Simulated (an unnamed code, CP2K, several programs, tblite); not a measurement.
Energy against volume for an ordered 4-atom cell of CdSnAs2 on the wurtzite lattice (P3m1), at fixed shape and fractional coordinates, computed by several methods (PBE and r2SCAN, where shown, with plane waves in the unnamed code); the cell shown is that of r2SCAN. With free coordinates or axes held, a curve is too stiff, and on another method's shape its minimum isn't the method's own volume. Space group P3m1 (No. 156), trigonal; conventional cell a = 4.330 Å, c = 7.076 Å, 28.72 Å³ an atom. Cd is surrounded by 4 As at 2.58–2.78 Å; Sn is surrounded by 4 As at 2.56–2.73 Å; As is surrounded by 3 Sn at 2.73 Å and 1 Cd at 2.78 Å; As is surrounded by 1 Sn at 2.56 Å and 3 Cd at 2.58 Å. Note: simulated data, non-magnetic, for a generated structure that need not be the stable one. Energies count from each curve's lowest point; fits are third-order Birch-Murnaghan.

```cif
data_structure
_symmetry_space_group_name_H-M 'P3m1'
_symmetry_Int_Tables_number 156
_cell_length_a 4.3301
_cell_length_b 4.3301
_cell_length_c 7.0759
_cell_angle_alpha 90.000
_cell_angle_beta 90.000
_cell_angle_gamma 120.000
_cell_volume 114.90
loop_
_atom_site_label
_atom_site_type_symbol
_atom_site_symmetry_multiplicity
_atom_site_Wyckoff_symbol
_atom_site_fract_x
_atom_site_fract_y
_atom_site_fract_z
_atom_site_occupancy
Cd1 Cd 1 b 0.33333 0.66667 0.97506 1
Sn1 Sn 1 c 0.66667 0.33333 0.52265 1
As1 As 1 b 0.33333 0.66667 0.36757 1
As2 As 1 c 0.66667 0.33333 0.88472 1
```

PBE, on the shape of its own relaxed cell:
```csv
V (Å³/atom),E (meV/atom)
27.947,17.53
28.839,4.14
29.731,0.00
30.623,3.65
31.515,13.87
```
V₀ = 29.73 Å³ an atom and B₀ = 47 GPa.

Q: PBE/SZV (CP2K), on the shape of the cell shown, gives
```csv
V (Å³/atom),E (meV/atom)
25.277,245.04
27.001,108.30
28.724,32.01
30.447,0.00
32.171,0.58
```
What equilibrium volume and bulk modulus follow?

A: V₀ = 31.25 Å³ an atom and B₀ = 47 GPa.

PBE/DZVP (CP2K), on the shape of the cell shown:
```tsv
V (Å³/atom)	E (meV/atom)
25.277	163.02
27.001	61.39
28.724	11.88
30.447	0.00
32.171	15.41
```
V₀ = 30.25 Å³ an atom and B₀ = 46 GPa.

GFN1-xTB (tblite), on the shape of the cell shown, as a cluster of 72 atoms at the zone centre:

| V (Å³/atom) | E (meV/atom) |
| --- | --- |
| 25.277 | 59.43 |
| 27.001 | 10.52 |
| 28.724 | 0.00 |
| 30.447 | 16.46 |
| 32.171 | 54.24 |

V₀ = 28.46 Å³ an atom and B₀ = 44 GPa.

Q: r2SCAN, on the shape of its own relaxed cell, gives
```
V (Å³/atom)  E (meV/atom)
     27.001         19.48
     27.862          4.57
     28.724          0.00
     29.586          4.16
     30.447         15.70
```
What equilibrium volume and bulk modulus follow?

A: V₀ = 28.72 Å³ an atom and B₀ = 54 GPa.

Wall time of the runs, where recorded: PBE single point in the unnamed code (5 runs, 4 atoms), 4 to 4.8 s each on 2 threads; r2SCAN single point in the unnamed code (5 runs, 4 atoms), 9.2 to 11 s each on 2 threads. They ran on Arm Neoverse V2. The times give a sense of scale, and aren't a controlled comparison. The hosts were shared, so the times are rough. The unnamed code was a development build.
